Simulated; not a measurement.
System: YbS (rock salt type), 2 atoms in the cell.

All numbers below come from an electronic-structure code, PBE, all-electron LAPW, point nucleus.

k-mesh 8×8×8 Γ-centred; Fermi–Dirac smearing of 0.1 eV; no spin polarisation; no spin–orbit coupling.

```yaml
crystal:
  lattice:
    - [0.00000, 2.84000, 2.84000]
    - [2.84000, 0.00000, 2.84000]
    - [2.84000, 2.84000, 0.00000]
  atoms:
    - { symbol: Yb, position: [0.00000, 0.00000, 0.00000] }
    - { symbol: S, position: [0.50000, 0.50000, 0.50000] }
```
Lattice in Å, positions in fractions of it.

(1) Would the cell expand or shrink if it were free to relax?

Answers

(1) The pressure is -2.89 GPa, so at these settings the cell is stretched and would shrink.

The k-mesh is modest, so these values aren't fully converged in k.
